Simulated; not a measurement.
LaCo₂B₂ (ThCr2Si2-type structure)

Method: r²SCAN, scalar-relativistic; collinear spin; PAW, 500 eV, Γ-centred 12×12×12 mesh, 0.05 eV Gaussian smearing. The datasets are the program's generated set soft_2.

```
La Co B
1.0
    -1.79050    1.79050    5.14443
     1.79050   -1.79050    5.14443
     1.79050    1.79050   -5.14443
La Co B
1 2 2
Cartesian
  0.0000 0.0000 0.0000
  0.0000 1.7905 2.5722
  1.7905 0.0000 2.5722
  0.0000 0.0000 3.4020
  0.0000 0.0000 6.8869
```

The Crystallography Open Database holds a cell of this formula and space group, from which this one stands far in volume, proportions or bonds. The database's entry of this formula in the relaxed cell's space group, I4/mmm, has axes of 3.619 × 3.619 × 10.223 Å and 13.39 Å³/atom (1987), the relaxed one 3.581 × 3.581 × 10.289 Å and 13.19.

Magnetic state: non-magnetic, site spin moments none.

The cell is relaxed to zero pressure at this level.

The cell has space group I4/mmm (read at 0.01 Å). In it the stress is -0.10, -0.10, -0.08, 0.00, 0.00, 0.00 GPa and the largest force component 0.001 eV/Å. Each change below starts from this cell, without further relaxation. Stress is in GPa, positive in compression, in the order xx, yy, zz, yz, xz, xy; energies are counted from the cell above and are free energies with the smearing's entropy, which match forces and stress in a metal.

Task: One atom was moved along a Cartesian axis, and these forces appeared. Which atom, and about how far?
| atom | Fx (eV/Å) | Fy | Fz |
| --- | --- | --- | --- |
| La1 | 0.000 | 0.000 | 0.058 |
| Co2 | 0.000 | 0.000 | 0.004 |
| Co3 | 0.000 | 0.000 | -0.208 |
| B4 | 0.000 | 0.000 | 0.075 |
| B5 | 0.000 | 0.000 | 0.072 |

Result: Atom 3 (Co) is moved by 0.02 Å along z; the energy changes by 2.1 meV per cell.

Task: A single strain component, atoms carried along, gave the stress -0.02, -0.02, -0.06, 0.00, 0.00, -2.69. Which component, and about how large?

Result: An engineering strain of 2 % in xy; the energy changes by 11.1 meV per cell.

Task: All atoms and the cell are disturbed at random:
```
CELL_PARAMETERS angstrom
-1.80375 1.80655 5.21045
1.80982 -1.82765 5.21990
1.79313 1.81703 -5.21779
ATOMIC_POSITIONS crystal
La 0.00163 0.01666 0.02525
Co 0.78243 0.25709 0.52668
Co 0.23358 0.72653 0.47560
B 0.30176 0.32152 0.95043
B 0.68059 0.67820 0.02204
```
Give the energy change, the stress and the forces.

Result: 510.2 meV per cell; stress -5.45, -0.01, -3.85, 4.67, 0.35, 1.27 GPa.
```
atom  Fx (eV/Å)      Fy      Fz
 La1     -0.346  -0.158   0.253
 Co2     -0.357  -3.038  -1.169
 Co3      0.775   1.542   0.939
  B4      0.318   2.505  -0.250
  B5     -0.390  -0.850   0.227
```

Spin–orbit coupling, which matters for such heavy elements, is left out.

The relaxed structure consists of covalently bonded Co–B layers separated by La, with boron atoms of adjacent layers too far apart to form a B–B bond. Mixing of Co 3d and B 2p states makes the short Co–B contacts stiff. In the randomly disturbed cell, the largest forces, -3.038 eV/Å on Co2 and 2.505 eV/Å on B4, are nearly opposed along y because the disturbance squeezes one Co–B contact between them and stretches another.

Relative to the database cell, the a axis is shorter and the c axis longer, so uniform overbinding alone cannot explain the difference. Since both axes remain close, the larger structural disagreement probably lies in the height of boron, the only free internal coordinate in this structure type.

The absence of Co moments agrees with the known Pauli paramagnetism of the compound and suggests that broad, hybridised d bands keep it below the Stoner threshold. The single displacement and shear show a restoring response to those two distortions, but do not establish dynamical stability across the Brillouin zone.

Timing: 4 timed runs behind this (inputs of 5 atoms) took 48 s to 4.7 min of wall time each, on 4 threads of Intel Xeon Platinum 8488C (Sapphire Rapids). Launch command: `dft run input.yaml --threads 4 --pin off --max-ram 8192MiB --backend cpu --events-out ev --progress --plain --runs-dir out`. The hosts were shared with other jobs. The program was a development build.
